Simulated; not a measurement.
input.yaml

```yaml
crystal:
  lattice:
    - [-2.8674661978, 2.8695283716, 1.5452659121]
    - [2.8695283716, -2.8674661978, 1.5452659121]
    - [2.8652983232, 2.8652983232, -1.5414858349]
  atoms:
    - { symbol: Sn, position: [2.51474e-05, 0.9999748526, 0.0] }
    - { symbol: Sn, position: [0.7499748526, 0.2500251474, 0.5] }
hamiltonian:
  xc: r2scan
  pseudopotentials:
    kind: paw
    paw:
      Sn: "pseudopotentials/Sn.paw"
basis:
  ecutwfc: 500
  fft_grid_basis: typed
kpoints:
  mp_grid: { grid: [18, 18, 12], shift: [0, 0, 0] }
magnetization:
  spin_polarized: false
scf:
  occupations: { method: fermi_dirac, width: 0.1 }
output:
  stress: true
```

Output

```
Engine: dft, x86_64-unknown-linux-gnu
Pseudopotentials: kind: paw
Pseudopotential: Sn, paw, valence charge 14, recommended cutoff 500 eV (meta_gga) 
Functional definition: r2SCAN
  parameter k0 = 0.174
  parameter k1 = 0.065
  parameter a1 = 4.9479
  exchange = r2scan_x(k0 = k0, k1 = k1, a1 = a1)
  correlation = r2scan_c
Crystal: 2 atoms, lattice volume = 50.821 Å³
Basis set: ecut = 500 eV, 1277 PW (Γ), exchange–correlation on 128×128×128 points (64 copies of the dense FFT grid, shifted against one another)
Bands: 18, of which v1, the nominal top of the filled ones, is band 14 counted from 1 (13 counted from 0)
Symmetry: 4 space group operations
Space group: C2/c (ITA 15), of the structure as read, at distance tolerance 3.7e-5 Å
k-points: 1037 of 3888
Non-local potential: Sn, projectors of the file, l = 0: 2, l = 1: 2, l = 2: 2, l = 3: 2
PAW form: soft (Blöchl's): semilocal exchange-correlation on the pseudo side does not see the compensation charge
PAW frozen core: Sn, regenerated for the run's functional (the file was generated under x = pbe(κ = 0.804, μ = 0.2195149727645171), c = pbe(β = 0.06672455060314922))
PAW one-centre angular grid: Sn, 590 points (default); XC on 249 of its mesh's 2787 points in the sphere
Initial density: superposition of atomic densities (neutral atoms: chi_scale 0, normalization atom), corrected by the library's trained network
Initial wavefunctions: pseudopotential atomic-orbital guess
Functional: x = r2scan, c = r2scan; τ floored in thin density (d = 2e-4 eV/Å³)
SCF iter   1: F=—  HF=-12076.947087 eV  |F-HF|=—  |Δ(HF+E_count)|=         —  Δρ=5.63e-3  dr2=6.79e-3  dr2_τ=2.54e-3  ethr=1.77e-3  ⟨swp⟩=5.4  Hψ=92314  notcnv=0
SCF iter   2: F=—  HF=-12076.974789 eV  |F-HF|=—  |Δ(HF+E_count)|=   2.77e-2  Δρ=2.70e-3  dr2=1.89e-3  dr2_τ=3.67e-5  ethr=2.43e-5  ⟨swp⟩=2.0  Hψ=45488  notcnv=0
SCF iter   3: F=—  HF=-12076.975505 eV  |F-HF|=—  |Δ(HF+E_count)|=   7.16e-4  Δρ=9.91e-4  dr2=3.45e-4  dr2_τ=1.16e-5  ethr=6.74e-6  ⟨swp⟩=2.0  Hψ=21929  notcnv=0
SCF iter   4: F=—  HF=-12076.975581 eV  |F-HF|=—  |Δ(HF+E_count)|=   7.65e-5  Δρ=1.90e-4  dr2=2.20e-5  dr2_τ=1.50e-7  ethr=1.23e-6  ⟨swp⟩=3.0  Hψ=33481  notcnv=0
SCF iter   5: F=—  HF=-12076.975594 eV  |F-HF|=—  |Δ(HF+E_count)|=   1.25e-5  Δρ=8.18e-5  dr2=3.15e-6  dr2_τ=6.68e-8  ethr=7.86e-8  ⟨swp⟩=2.3  Hψ=25882  notcnv=0
SCF iter   6: F=-12076.975595 eV  HF=-12076.975595 eV  |F-HF|=5.11e-8  |Δ(HF+E_count)|=   1.41e-6  Δρ=1.06e-5  dr2=3.47e-8  dr2_τ=1.41e-9  ethr=3.57e-10  ⟨swp⟩=3.5  Hψ=80844  notcnv=0
SCF 1 converged in 6 iterations: F = -12076.975595 eV  dr2 = 3.47e-8
SCF converged after 6 iterations
Free energy (F): -12076.975595 eV
Harris-Foulkes:  -12076.975595 eV  (|F-HF|=5.11e-8)
Internal energy: -12076.948318 eV  (E = F + TS)
E sigma→0 (E₀):  -12076.961957 eV
Entropy (-TS):   -0.027277 eV (-13.638 meV/atom)
Fermi energy:    11.705787 eV
--- Per-component energies (eV) ---
  E_band       = -156.289550
  E_kinetic    = 375.152388
  E_local      = -1609.478743  (includes V_loc(G=0)·N_el)
  E_nonlocal   = -65.348078
  E_hartree    = 1034.591919
  E_xc         = -750.320281
  E_vxc        = -210.371057  (∫ρ·V_xc dr)
  E_paw        = -8319.156451  (= ΣΔE_a)
  E_vpaw       = -728.724885  (= ΣTr[D̂ρ^β])
  E_aug_tail   = -0.000001  (compensation charges beyond the density's cutoff)
  E_vtau       = 13.300023  (kinetic-family band-sum trace: ∫τ·v_τ [+ j·A + Jᵃ·Aᵃ] dr)
  E_ewald      = -2743.859712
  E_core_change = 1.470640  (= ΣΔE_core)
  E_smearing   = -0.027277  (= −TS)
  E_closure    = -0.000000  (closes the sum)
  Σ components = -12076.975595   (vs F -12076.975595, Δ=0.00e0)
--- Stress (GPa, compression-positive) ---
        5.237401      -0.008933      -0.030581
       -0.008933       5.237401      -0.030581
       -0.030581      -0.030581       5.776472
  P = ⅓ Tr σ = 5.4171 GPa (54.171 kbar)
```

Timing: the r2SCAN equation of state behind this (2 atoms in its input) took 2.2 min of wall time on one thread (processor not recorded). The program was a development build.
